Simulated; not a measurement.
rocksalt-structured YbS

The computed numbers are results of PBE, scalar-relativistic (no spin polarisation) in a plane-wave PAW code at 420 eV, Γ-centred 8×8×8 mesh, 0.05 eV Gaussian smearing. The datasets are the program's generated set soft_2.

```
CELL_PARAMETERS angstrom
0.00000 5.58216 5.58216
2.79108 0.00000 2.79108
2.79108 2.79108 0.00000
ATOMIC_POSITIONS crystal
Yb 0.25000 0.50000 0.50000
S 0.00000 0.00000 0.00000
Yb 0.75000 0.50000 0.50000
S 0.50000 0.00000 0.00000
```

The start was a prototype's sites filled with these elements; the Crystallography Open Database holds the compound in this structure.

The cell above (space group Fm-3m at a tolerance of 0.05 Å) comes from a relaxation within its symmetry on a finer mesh. All atoms were then moved at random (spread 0.10 Å) and the cell was relaxed without symmetry.

Problem. What does it relax into?

Solution. It returns: the energy ends within 0.1 meV/atom of the undisturbed cell and space group Fm-3m is found again (tolerance 0.05 Å). The test covers only distortions that fit this cell.

Without a U the 4f levels of Yb lie too near the Fermi level, so their share of the states there, and what hangs on it, is overstated. Scalar-relativistic only: spin–orbit splittings of the heavy atoms' levels are missing. Spin polarisation wasn't allowed in this run, so with an open shell this may not be the ground state. The k-mesh is coarse, so small energy differences aren't converged.

Wall time of the runs with 4 atoms in the input, where recorded: PBE single point, 7.4 s; PBE cell relaxation, 4.9 min. They ran on 2 threads of Arm Neoverse V1. Launch command: `dft run input.yaml --threads 2 --pin off --max-ram 2662MiB --backend cpu --events-out ev --progress --plain --runs-dir out`. The times give a sense of scale, and aren't a controlled comparison. The hosts were shared, so the times are rough. The program was a development build.
